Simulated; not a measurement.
Formation energy of ZrGeTe (PbFCl-type structure)

The computed numbers are results of PBE with spin–orbit coupling (two-component spinors) in a plane-wave PAW code at 420 eV, 8×8×4 k-mesh, Gaussian smearing of 0.05 eV; PAW files: the program's generated set soft_2.

The Crystallography Open Database holds a cell of this formula and space group, from which this one stands far in volume, proportions or bonds. The database's entry of this formula in the relaxed cell's space group, P4/nmm, has axes of 3.866 × 3.866 × 8.599 Å and 21.42 Å³/atom (1964), the relaxed one 3.812 × 3.812 × 9.361 Å and 22.67.

It takes space group P4/nmm (No. 129, tetragonal). The conventional cell has a = 3.812 Å, b = 3.812 Å, c = 9.361 Å, α = 90.00°, β = 90.00°, γ = 90.00°. Zr (site symmetry 4mm) is surrounded by 4 Ge at 2.88 Å and 4 Te at 2.96 Å. Around Ge (site symmetry -4m2) lie 4 Ge at 2.70 Å and 4 Zr at 2.88 Å. Te (site symmetry 4mm) has 4 Zr at 2.96 Å as nearest neighbours. (Neighbours are counted to 15 % beyond the shortest distance.)

The elements were computed in their standard states with the same datasets, cutoff and functional. Total energies depend on the potentials used, so only differences within one code and one set of settings carry meaning.

Energy of the relaxed cell (6 atoms, smearing extrapolated to zero): -30929.665 eV. Elements, in eV/atom: Zr -4184.688, Ge -4295.083, Te -6982.686.

**Question.** What is the formation energy?

**Answer.** [-30929.665 − (2 × -4184.688 + 2 × -4295.083 + 2 × -6982.686)] / 6 = -0.79 eV/atom, or -76 kJ per mole of atoms.

The value is for 0 K, without zero-point energy. A negative value shows stability against the elements alone, not against other compounds or structures.

The structure is layered, and this functional has no dispersion term, so the layers' spacing is poorly fixed, often too long, and so is what hangs on it.

Cost: the run behind this (6 atoms in its input, 2 SCF iterations) needed 6.5 min of wall time on 4 threads of Arm Neoverse V2, with a peak memory of 2.9 GiB. The command was `dft run input.yaml --threads 4 --pin off --max-ram 7168MiB --backend cpu --events-out ev --progress --plain --runs-dir out`. The host was shared, so the time is rough. The program was a development build.
